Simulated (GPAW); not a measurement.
# RhO2 (Fm-3m) in GPAW: further runs

Aim: see how the results for RhO2 move with the level of theory and the settings. Levels: revPBE, BLYP. Tasks: relaxation of cell and atoms.

Everything below comes from runs of GPAW 26.7.0. Logs are shortened: lines on timing, memory, paths and dates and some standing lists are left out, and cuts for length are marked. The log counts tension as positive stress, the text compression.

## Step 1: The crystal as given

It takes space group Fm-3m (No. 225, cubic). The conventional cell has a = 4.794 Å, b = 4.794 Å, c = 4.794 Å, α = 90.00°, β = 90.00°, γ = 90.00°. Around Rh (site symmetry m-3m) lie 8 O at 2.08 Å. O (site symmetry -43m) has 4 Rh at 2.08 Å as nearest neighbours.

The cell comes from a database or a generator and needn't be the stable form of this composition.

## Step 2: Relaxation of cell and atoms, revPBE

Input file run.py:

```python
from ase.filters import FrechetCellFilter
from ase.io import read, write
from ase.optimize import BFGS
from gpaw import GPAW, PW

atoms = read('POSCAR')

calc = GPAW(mode=PW(800),
            xc='revPBE',
            kpts={'size': (10, 10, 10), 'gamma': True},
            occupations={'name': 'fermi-dirac', 'width': 0.05},
            nbands=26,
            convergence={'density': 1e-05, 'forces': 0.0001},
            maxiter=150,
            txt='gpaw.txt')
atoms.calc = calc
opt = BFGS(FrechetCellFilter(atoms), trajectory='relax.traj', logfile='-')
done = opt.run(fmax=0.02, steps=60)
calc.write('gs.gpw')
write('result.traj', atoms)
print('Converged:', done)
print('Cell:', atoms.cell.cellpar().round(4))
print('Volume:', round(atoms.get_volume(), 4))
print(atoms.get_scaled_positions().round(5))
```

Input file POSCAR:

```
RhO2
1.0
    0.0000000000      2.3967611300      2.3967611300
    2.3967611300      0.0000000000      2.3967611300
    2.3967611300      2.3967611300      0.0000000000
Rh O
1 2
Direct
    0.0000000000      0.0000000000      0.0000000000
    0.2500000000      0.2500000000      0.2500000000
    0.7500000000      0.7500000000      0.7500000000
```

Potentials or basis: the program's PAW data sets (release 1.2.1) made for this functional, pw.

On the command line:

```
$ OMP_NUM_THREADS=1 python run.py
```

gpaw.txt:

```text
__  _  _
 | _ |_)|_||  |
 |__||  | ||/\| - 26.7.0

Input parameters:
  mode=PW(ecut=800.0),
  convergence={'density': 1e-05, 'forces': 0.0001},
  kpts=MonkhorstPack(size=(10, 10, 10), gamma=True),
  maxiter=150,
  nbands=26,
  occupations=Occupations(name='fermi-dirac', width=0.05),
  xc=XC(name='revPBE')

Diagonalizing LCAO Hamiltonian
Converting LCAO to pw mode

                   O

           O

       Rh

Atoms  # Å, Bohr magnetons
|   | symbol |        x |        y |        z |    initial magnetic moments |
|---|--------|----------|----------|----------|-----------------------------|
| 0 |     Rh | 0.000000 | 0.000000 | 0.000000 | ( 0.0000,  0.0000,  0.0000) |
| 1 |      O | 1.198381 | 1.198381 | 1.198381 | ( 0.0000,  0.0000,  0.0000) |
| 2 |      O | 3.595142 | 3.595142 | 3.595142 | ( 0.0000,  0.0000,  0.0000) |

Unit cell  # Å
| periodic |        x |        y |        z |  lengths |    angles |
|----------|----------|----------|----------|----------|-----------|
|      yes | 0.000000 | 2.396761 | 2.396761 | 3.389532 | 60.000000 |
|      yes | 2.396761 | 0.000000 | 2.396761 | 3.389532 | 60.000000 |
|      yes | 2.396761 | 2.396761 | 0.000000 | 3.389532 | 60.000000 |

Number of symmetries: 48
Symmetry operations  # r_c * U_cc + t_c -> r_c
|    | kind |            matrix            |
|----|------|------------------------------|
|  0 |  σ   |  1, 0, 0,  1, 0,-1,  1,-1, 0 |
|  1 |  C2  |  1, 0, 0,  1,-1, 0,  1, 0,-1 |
|  2 |  E   |  1, 0, 0,  0, 1, 0,  0, 0, 1 |
|  3 |  σ   |  1, 0, 0,  0, 0, 1,  0, 1, 0 |
|  4 |  C4  |  1, 0,-1,  1, 0, 0,  1,-1, 0 |
|  5 |  S6  |  1, 0,-1,  1,-1, 0,  1, 0, 0 |
|  6 |  σ   |  1, 0,-1,  0, 1,-1,  0, 0,-1 |
|  7 |  C3  |  1, 0,-1,  0, 0,-1,  0, 1,-1 |
|  8 |  S6  |  1,-1, 0,  1, 0, 0,  1, 0,-1 |
|  9 |  C4  |  1,-1, 0,  1, 0,-1,  1, 0, 0 |
| 10 |  C3  |  1,-1, 0,  0,-1, 1,  0,-1, 0 |
| 11 |  σ   |  1,-1, 0,  0,-1, 0,  0,-1, 1 |
| 12 |  σ   |  0, 1, 0,  1, 0, 0,  0, 0, 1 |
| 13 |  C4  |  0, 1, 0,  0, 1,-1, -1, 1, 0 |
| 14 |  C3  |  0, 1, 0,  0, 0, 1,  1, 0, 0 |
| 15 |  S6  |  0, 1, 0, -1, 1, 0,  0, 1,-1 |
| 16 |  C2  |  0, 1,-1,  1, 0,-1,  0, 0,-1 |
| 17 |  σ   |  0, 1,-1,  0, 1, 0, -1, 1, 0 |
| 18 |  S4  |  0, 1,-1,  0, 0,-1,  1, 0,-1 |
| 19 |  C4  |  0, 1,-1, -1, 1, 0,  0, 1, 0 |
| 20 |  C3  |  0, 0, 1,  1, 0, 0,  0, 1, 0 |
| 21 |  σ   |  0, 0, 1,  0, 1, 0,  1, 0, 0 |
[... 218 lines left out ...]
No gap
No difference between direct/indirect transitions

Stress tensor  # eV/Ang^3
|         x |         y |         z |
|-----------|-----------|-----------|
| -0.193652 | -0.000000 | -0.000000 |
| -0.000000 | -0.193652 |  0.000000 |
| -0.000000 |  0.000000 | -0.193652 |

Forces  # eV/Ang
|       x |        y |        z |
|---------|----------|----------|
| 0.00000 | -0.00000 | -0.00000 |  # Rh   0
| 0.00000 |  0.00000 | -0.00000 |  # O    1
| 0.00000 | -0.00000 |  0.00000 |  # O    2

Interpolating wave functions to new cell

                   O

           O

       Rh

Atoms  # Å, Bohr magnetons
|   | symbol |         x |         y |         z |    initial magnetic moments |
|---|--------|-----------|-----------|-----------|-----------------------------|
| 0 |     Rh | -0.000000 | -0.000000 | -0.000000 | ( 0.0000,  0.0000,  0.0000) |
| 1 |      O |  1.208567 |  1.208567 |  1.208567 | ( 0.0000,  0.0000,  0.0000) |
| 2 |      O |  3.625701 |  3.625701 |  3.625701 | ( 0.0000,  0.0000,  0.0000) |

Unit cell  # Å
| periodic |        x |         y |         z |  lengths |    angles |
|----------|----------|-----------|-----------|----------|-----------|
|      yes | 0.000000 |  2.417134 |  2.417134 | 3.418344 | 60.000000 |
|      yes | 2.417134 | -0.000000 |  2.417134 | 3.418344 | 60.000000 |
|      yes | 2.417134 |  2.417134 | -0.000000 | 3.418344 | 60.000000 |

Number of symmetries: 48
Symmetry operations  # r_c * U_cc + t_c -> r_c
|    | kind |            matrix            |
|----|------|------------------------------|
|  0 |  σ   |  1, 0, 0,  1, 0,-1,  1,-1, 0 |
|  1 |  C2  |  1, 0, 0,  1,-1, 0,  1, 0,-1 |
|  2 |  E   |  1, 0, 0,  0, 1, 0,  0, 0, 1 |
|  3 |  σ   |  1, 0, 0,  0, 0, 1,  0, 1, 0 |
|  4 |  C4  |  1, 0,-1,  1, 0, 0,  1,-1, 0 |
|  5 |  S6  |  1, 0,-1,  1,-1, 0,  1, 0, 0 |
|  6 |  σ   |  1, 0,-1,  0, 1,-1,  0, 0,-1 |
|  7 |  C3  |  1, 0,-1,  0, 0,-1,  0, 1,-1 |
|  8 |  S6  |  1,-1, 0,  1, 0, 0,  1, 0,-1 |
|  9 |  C4  |  1,-1, 0,  1, 0,-1,  1, 0, 0 |
| 10 |  C3  |  1,-1, 0,  0,-1, 1,  0,-1, 0 |
| 11 |  σ   |  1,-1, 0,  0,-1, 0,  0,-1, 1 |
| 12 |  σ   |  0, 1, 0,  1, 0, 0,  0, 0, 1 |
| 13 |  C4  |  0, 1, 0,  0, 1,-1, -1, 1, 0 |
| 14 |  C3  |  0, 1, 0,  0, 0, 1,  1, 0, 0 |
| 15 |  S6  |  0, 1, 0, -1, 1, 0,  0, 1,-1 |
| 16 |  C2  |  0, 1,-1,  1, 0,-1,  0, 0,-1 |
| 17 |  σ   |  0, 1,-1,  0, 1, 0, -1, 1, 0 |
| 18 |  S4  |  0, 1,-1,  0, 0,-1,  1, 0,-1 |
| 19 |  C4  |  0, 1,-1, -1, 1, 0,  0, 1, 0 |
| 20 |  C3  |  0, 0, 1,  1, 0, 0,  0, 1, 0 |
| 21 |  σ   |  0, 0, 1,  0, 1, 0,  1, 0, 0 |
[... 217 lines left out ...]
No gap
No difference between direct/indirect transitions

Stress tensor  # eV/Ang^3
|         x |         y |         z |
|-----------|-----------|-----------|
| -0.137518 | -0.000000 | -0.000000 |
| -0.000000 | -0.137518 | -0.000000 |
| -0.000000 | -0.000000 | -0.137518 |

Forces  # eV/Ang
|        x |        y |       z |
|----------|----------|---------|
|  0.00000 |  0.00000 | 0.00000 |  # Rh   0
| -0.00000 |  0.00000 | 0.00000 |  # O    1
| -0.00000 | -0.00000 | 0.00000 |  # O    2

Interpolating wave functions to new cell

                   O

           O

       Rh

Atoms  # Å, Bohr magnetons
|   | symbol |        x |        y |         z |    initial magnetic moments |
|---|--------|----------|----------|-----------|-----------------------------|
| 0 |     Rh | 0.000000 | 0.000000 | -0.000000 | ( 0.0000,  0.0000,  0.0000) |
| 1 |      O | 1.236314 | 1.236314 |  1.236314 | ( 0.0000,  0.0000,  0.0000) |
| 2 |      O | 3.708943 | 3.708943 |  3.708943 | ( 0.0000,  0.0000,  0.0000) |

Unit cell  # Å
| periodic |        x |        y |        z |  lengths |    angles |
|----------|----------|----------|----------|----------|-----------|
|      yes | 0.000000 | 2.472629 | 2.472629 | 3.496825 | 60.000000 |
|      yes | 2.472629 | 0.000000 | 2.472629 | 3.496825 | 60.000000 |
|      yes | 2.472629 | 2.472629 | 0.000000 | 3.496825 | 60.000000 |

Number of symmetries: 48
Symmetry operations  # r_c * U_cc + t_c -> r_c
|    | kind |            matrix            |
|----|------|------------------------------|
|  0 |  σ   |  1, 0, 0,  1, 0,-1,  1,-1, 0 |
|  1 |  C2  |  1, 0, 0,  1,-1, 0,  1, 0,-1 |
|  2 |  E   |  1, 0, 0,  0, 1, 0,  0, 0, 1 |
|  3 |  σ   |  1, 0, 0,  0, 0, 1,  0, 1, 0 |
|  4 |  C4  |  1, 0,-1,  1, 0, 0,  1,-1, 0 |
|  5 |  S6  |  1, 0,-1,  1,-1, 0,  1, 0, 0 |
|  6 |  σ   |  1, 0,-1,  0, 1,-1,  0, 0,-1 |
|  7 |  C3  |  1, 0,-1,  0, 0,-1,  0, 1,-1 |
|  8 |  S6  |  1,-1, 0,  1, 0, 0,  1, 0,-1 |
|  9 |  C4  |  1,-1, 0,  1, 0,-1,  1, 0, 0 |
| 10 |  C3  |  1,-1, 0,  0,-1, 1,  0,-1, 0 |
| 11 |  σ   |  1,-1, 0,  0,-1, 0,  0,-1, 1 |
| 12 |  σ   |  0, 1, 0,  1, 0, 0,  0, 0, 1 |
| 13 |  C4  |  0, 1, 0,  0, 1,-1, -1, 1, 0 |
| 14 |  C3  |  0, 1, 0,  0, 0, 1,  1, 0, 0 |
| 15 |  S6  |  0, 1, 0, -1, 1, 0,  0, 1,-1 |
| 16 |  C2  |  0, 1,-1,  1, 0,-1,  0, 0,-1 |
| 17 |  σ   |  0, 1,-1,  0, 1, 0, -1, 1, 0 |
| 18 |  S4  |  0, 1,-1,  0, 0,-1,  1, 0,-1 |
| 19 |  C4  |  0, 1,-1, -1, 1, 0,  0, 1, 0 |
| 20 |  C3  |  0, 0, 1,  1, 0, 0,  0, 1, 0 |
| 21 |  σ   |  0, 0, 1,  0, 1, 0,  1, 0, 0 |
[... 217 lines left out ...]
No gap
No difference between direct/indirect transitions

Stress tensor  # eV/Ang^3
|         x |         y |         z |
|-----------|-----------|-----------|
| -0.014899 | -0.000000 |  0.000000 |
| -0.000000 | -0.014899 |  0.000000 |
|  0.000000 |  0.000000 | -0.014899 |

Forces  # eV/Ang
|        x |        y |        z |
|----------|----------|----------|
|  0.00000 | -0.00000 | -0.00000 |  # Rh   0
| -0.00000 |  0.00000 |  0.00000 |  # O    1
|  0.00000 |  0.00000 |  0.00000 |  # O    2

Interpolating wave functions to new cell

                   O

           O

       Rh

Atoms  # Å, Bohr magnetons
|   | symbol |        x |        y |         z |    initial magnetic moments |
|---|--------|----------|----------|-----------|-----------------------------|
| 0 |     Rh | 0.000000 | 0.000000 | -0.000000 | ( 0.0000,  0.0000,  0.0000) |
| 1 |      O | 1.240002 | 1.240002 |  1.240002 | ( 0.0000,  0.0000,  0.0000) |
| 2 |      O | 3.720005 | 3.720005 |  3.720005 | ( 0.0000,  0.0000,  0.0000) |

Unit cell  # Å
| periodic |        x |         y |        z |  lengths |    angles |
|----------|----------|-----------|----------|----------|-----------|
|      yes | 0.000000 |  2.480003 | 2.480003 | 3.507254 | 60.000000 |
|      yes | 2.480003 | -0.000000 | 2.480003 | 3.507254 | 60.000000 |
|      yes | 2.480003 |  2.480003 | 0.000000 | 3.507254 | 60.000000 |

Number of symmetries: 48
Symmetry operations  # r_c * U_cc + t_c -> r_c
|    | kind |            matrix            |
|----|------|------------------------------|
|  0 |  σ   |  1, 0, 0,  1, 0,-1,  1,-1, 0 |
|  1 |  C2  |  1, 0, 0,  1,-1, 0,  1, 0,-1 |
|  2 |  E   |  1, 0, 0,  0, 1, 0,  0, 0, 1 |
|  3 |  σ   |  1, 0, 0,  0, 0, 1,  0, 1, 0 |
|  4 |  C4  |  1, 0,-1,  1, 0, 0,  1,-1, 0 |
|  5 |  S6  |  1, 0,-1,  1,-1, 0,  1, 0, 0 |
|  6 |  σ   |  1, 0,-1,  0, 1,-1,  0, 0,-1 |
|  7 |  C3  |  1, 0,-1,  0, 0,-1,  0, 1,-1 |
|  8 |  S6  |  1,-1, 0,  1, 0, 0,  1, 0,-1 |
|  9 |  C4  |  1,-1, 0,  1, 0,-1,  1, 0, 0 |
| 10 |  C3  |  1,-1, 0,  0,-1, 1,  0,-1, 0 |
| 11 |  σ   |  1,-1, 0,  0,-1, 0,  0,-1, 1 |
| 12 |  σ   |  0, 1, 0,  1, 0, 0,  0, 0, 1 |
| 13 |  C4  |  0, 1, 0,  0, 1,-1, -1, 1, 0 |
| 14 |  C3  |  0, 1, 0,  0, 0, 1,  1, 0, 0 |
| 15 |  S6  |  0, 1, 0, -1, 1, 0,  0, 1,-1 |
| 16 |  C2  |  0, 1,-1,  1, 0,-1,  0, 0,-1 |
| 17 |  σ   |  0, 1,-1,  0, 1, 0, -1, 1, 0 |
| 18 |  S4  |  0, 1,-1,  0, 0,-1,  1, 0,-1 |
| 19 |  C4  |  0, 1,-1, -1, 1, 0,  0, 1, 0 |
| 20 |  C3  |  0, 0, 1,  1, 0, 0,  0, 1, 0 |
| 21 |  σ   |  0, 0, 1,  0, 1, 0,  1, 0, 0 |
[... 216 lines left out ...]
No gap
No difference between direct/indirect transitions

Stress tensor  # eV/Ang^3
|         x |         y |         z |
|-----------|-----------|-----------|
| -0.001517 | -0.000000 |  0.000000 |
| -0.000000 | -0.001517 |  0.000000 |
|  0.000000 |  0.000000 | -0.001517 |

Forces  # eV/Ang
|        x |       y |        z |
|----------|---------|----------|
|  0.00000 | 0.00000 |  0.00000 |  # Rh   0
| -0.00000 | 0.00000 | -0.00000 |  # O    1
| -0.00000 | 0.00000 |  0.00000 |  # O    2

# Writing to gs.gpw (mode='')
```

Wall time 2.9 min (1 thread of Arm Neoverse V1, shared host); peak memory 0.26 GiB.

What came out:

```yaml
Free_energy: -17.8257 eV
Relaxed_volume: 10.17 Å³/atom
Relaxed_cell: a = 3.507 Å, b = 3.507 Å, c = 3.507 Å, α = 60.00°, β = 60.00°, γ = 60.00°
Space_group_after_relaxing_to_0.05_Å: Fm-3m (No. 225)
Energy_gained_by_relaxing: 88.8 meV/atom
Ionic_steps: 4
Pressure_after_relaxing: 0.2 GPa
Band_gap_on_the_k_mesh: none (metal or under the smearing width)
```

Step by step:
| step | energy change (eV) | largest force (eV/Å) | pressure (GPa) | volume (Å³) |
| --- | --- | --- | --- | --- |
| 1 | 0.0000 | 0.0000 | 31.03 | 27.54 |
| 2 | -0.1176 | 0.0000 | 22.03 | 28.24 |
| 3 | -0.2639 | 0.0000 | 2.39 | 30.23 |
| 4 | -0.2664 | 0.0000 | 0.24 | 30.51 |

Final structure:
```xyz
3
Lattice="0.0000 2.4800 2.4800 2.4800 0.0000 2.4800 2.4800 2.4800 0.0000" Properties=species:S:1:pos:R:3 pbc="T T T"
Rh    0.0000    0.0000    0.0000
O     1.2400    1.2400    1.2400
O     3.7200    3.7200    3.7200
```

Caveat: the real-space grid changes only in steps as the cell moves; an odd number of electrons without spin polarisation forces a metal; a magnetic or distorted state may lie lower.

## Step 3: Relaxation of cell and atoms, BLYP

run.py, as its differences from that of step 2:

```diff
@@ -1,10 +1,20 @@
+from ase import Atoms
 from ase.filters import FrechetCellFilter
-from ase.io import read, write
+from ase.io import write
 from ase.optimize import BFGS
-from gpaw import GPAW, PW
+from gpaw import GPAW, PW, setup_paths
 
-atoms = read('POSCAR')
+setup_paths.insert(0, '.')
+
+atoms = Atoms(['Rh', 'O', 'O'],
+              cell=[[0.0, 2.39676113, 2.39676113],
+                    [2.39676113, 0.0, 2.39676113],
+                    [2.39676113, 2.39676113, 0.0]],
+              scaled_positions=[[0.0, 0.0, 0.0],
+                                [0.25, 0.25, 0.25],
+                                [0.75, 0.75, 0.75]],
+              pbc=True)
 
 calc = GPAW(mode=PW(800),
-            xc='revPBE',
+            xc='BLYP',
             kpts={'size': (10, 10, 10), 'gamma': True},
@@ -13,2 +23,3 @@
             convergence={'density': 1e-05, 'forces': 0.0001},
+            eigensolver='davidson',
             maxiter=150,
```

Potentials or basis: PAW data sets generated in the run's folder for this functional, pw.

On the command line:

```
$ gpaw-setup -f BLYP O Rh
$ OMP_NUM_THREADS=1 python run.py
```

It took 3.1 min on 1 thread of Arm Neoverse V1, shared host; peak memory 0.27 GiB.

Results (log left out):

```
Free energy                            : -17.8452 eV
Relaxed volume                         : 10.31 Å³/atom
Relaxed cell                           : a = 3.523 Å, b = 3.523 Å, c = 3.523 Å, α = 60.00°, β = 60.00°, γ = 60.00°
Space group after relaxing (to 0.05 Å) : Fm-3m (No. 225)
Energy gained by relaxing              : 109.4 meV/atom
Ionic steps                            : 5
Pressure after relaxing                : 0.0 GPa
Band gap on the k mesh                 : none (metal or under the smearing width)
```

Step by step:
| step | energy change (eV) | largest force (eV/Å) | pressure (GPa) | volume (Å³) |
| --- | --- | --- | --- | --- |
| 1 | 0.0000 | 0.0000 | 34.14 | 27.54 |
| 2 | -0.1427 | 0.0000 | 24.28 | 28.32 |
| 3 | -0.3246 | 0.0000 | 2.79 | 30.55 |
| 4 | -0.3282 | 0.0000 | 0.31 | 30.89 |
| 5 | -0.3282 | 0.0000 | 0.00 | 30.93 |

Final structure:
```
CELL_PARAMETERS angstrom
0.00000 2.49137 2.49137
2.49137 0.00000 2.49137
2.49137 2.49137 0.00000
ATOMIC_POSITIONS crystal
Rh 0.00000 0.00000 0.00000
O 0.25000 0.25000 0.25000
O 0.75000 0.75000 0.75000
```

Levels at points of the mesh, in eV from the Fermi level:
```
           k point  band 11  band 12  band 13  band 14  band 15  band 16
(0.00, 0.00, 0.00)    -2.13    -2.13    -2.13     2.20     2.20     2.20
(0.50, 0.50, 0.00)    -1.87    -1.48    -1.39    -0.93     1.24     1.24
(0.50, 0.50, 0.50)    -3.56    -2.13    -2.13    -0.92     1.86     1.86
```

Caveat: the real-space grid changes only in steps as the cell moves; an odd number of electrons without spin polarisation forces a metal; a magnetic or distorted state may lie lower.
